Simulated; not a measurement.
Relaxing iron (hcp)

The calculation used DFT, PBE, plane waves (420 eV) with PAW, scalar-relativistic.

k-point mesh 14×14×8, Fermi-Dirac smearing 0.05 eV, starting moments 2.50 ×2 μB. Cell and atoms relax.

Starting structure:

```yaml
crystal:
  lattice:
    - [2.5537576109, 0.0, 0.0]
    - [-1.2768788055, 2.2116189662, 0.0]
    - [0.0, 0.0, 4.1702861787]
  atoms:
    - { symbol: Fe, position: [0.3333333333, 0.6666666667, 0.25], spin: 2.5 }
    - { symbol: Fe, position: [0.6666666667, 0.3333333333, 0.75], spin: 2.5 }
hamiltonian:
  xc: pbe
  pseudopotentials:
    kind: paw
    paw:
      Fe: "pseudopotentials/Fe.paw"
basis:
  ecutwfc: 420
  fft_grid_basis: typed
kpoints:
  mp_grid: { grid: [14, 14, 8], shift: [0, 0, 0] }
magnetization:
  spin_polarized: true
scf:
  occupations: { method: fermi_dirac, width: 0.05 }
relax:
  max_steps: 60
  f_tol: 0.01
  cell: {}
```

Task: The pressure at the start is 3.3 GPa. By how much does the volume change?

Result: From 11.78 to 12.01 Å³ per atom, 2.0 %. The final cell has a = 2.518 Å, c = 4.375 Å (c/a = 1.738).

Task: How much energy does the relaxation gain?

Result: 22.8 meV per atom.

Task: Which magnetic state does it end in?

Result: ferromagnetic, net 2.53 μB per atom; moments 2.56 ×2 μB.

The PBE relaxation behind this (2 atoms in its input) took 90 s (wall time) on one thread of Intel Xeon Platinum 8259CL (Skylake/Cascade Lake). The command was `dft run input.yaml --threads 1 --pin off --max-ram 3584MiB --backend cpu --events-out ev --progress --plain --runs-dir out`. The host was shared with other jobs. The program was a development build.
